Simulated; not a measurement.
CaS built on the rocksalt prototype, relaxed with r2SCAN, was run under altered settings. All numbers are computed, without spin polarisation but where a row says otherwise.

```xyz
2
Lattice="0.0000 2.8479 2.8479 2.8479 0.0000 2.8479 2.8479 2.8479 0.0000" Properties=species:S:1:pos:R:3 pbc="T T T"
Ca    0.0000    0.0000    0.0000
S     2.8479    2.8479    2.8479
```

The base run's other keys:
```yaml
kpoints:
  mp_grid: { grid: [4, 4, 4] }
hamiltonian:
  xc: hse06
scf:
  occupations: { method: fixed }
  n_extra_bands: 4
```

It takes 12 iterations with 893 plane waves at 420 eV and 8 k points, and leaves a mean stress of +0.16 GPa. The gap over this mesh is 3.411 eV.

Outcomes, with energy and stress as changes against the base:
```csv
setting,outcome,ΔF (meV/atom),Δ mean stress (GPa),gap on the mesh (eV),iterations
"PBE hybrid, exx coeff 0.05, unscreened",converged,–,+0.3,2.702,9
"PBE hybrid, exx coeff 0.4, omega 0.2078 1/Å",converged,–,-0.3,4.066,12
"PBE hybrid, exx coeff 0.1, unscreened",converged,–,+0.2,3.053,9
"PBE hybrid, exx coeff -0.2, unscreened",refused,–,–,–,–
basis.ecutwfc: 250,"converged, warned",+117,-0.2,3.456,13
basis.ecutrho_ratio: 12,converged,0.0,0.0,3.411,12
```
A dash marks a value that wasn't obtained or can't be compared. Stress is positive in compression.

- PBE hybrid, exx coeff 0.05, unscreened. That is 5 % exact exchange, at all ranges, against HSE06's 25 % screened at 0.208 1/Å. The mean stress moves by +0.3 GPa and the gap on the mesh by -0.709 eV (to 2.702). Totals of different functionals aren't comparable.
- PBE hybrid, exx coeff 0.4, omega 0.2078 1/Å. That is 40 % exact exchange, screened with ω = 0.2078 1/Å, against HSE06's 25 % screened at 0.208 1/Å. The mean stress moves by -0.3 GPa and the gap on the mesh by +0.655 eV (to 4.066). Totals of different functionals aren't comparable.
- PBE hybrid, exx coeff 0.1, unscreened. That is 10 % exact exchange, at all ranges, against HSE06's 25 % screened at 0.208 1/Å. The mean stress moves by +0.2 GPa and the gap on the mesh by -0.358 eV (to 3.053). Totals of different functionals aren't comparable.
- PBE hybrid, exx coeff -0.2, unscreened. The program doesn't start. Error: invalid value for `hamiltonian.xc.exx.coeff`: must be finite and in (0, 1]; got -0.2
- basis.ecutwfc: 250. 411 plane waves in place of 893. The free energy moves by +117 meV an atom, the mean stress by -0.2 GPa and the gap on the mesh by +0.045 eV (to 3.456). The basis is too small: these are errors of the cutoff. Warned: cutoff below recommended.

Within 1 meV an atom, 0.1 GPa and 0.005 eV of the base stay: basis.ecutrho_ratio: 12.

The stress of a hybrid is loosely converged in these runs.

The meshes of the hybrids are coarse, so their gaps aren't converged to the digits shown.

Cost: 6 of the runs behind this (inputs of 2 atoms) needed 3.7 to 7.2 s of wall time each (median 5.8 s), on 4 threads (processor not recorded). Of these: HSE06 single point, 6.1 s. Launch command: `dft run input.yaml --threads 4 --pin off --max-ram 3686MiB --backend cpu --events-out ev --progress --plain --runs-dir out`. The program was a development build.
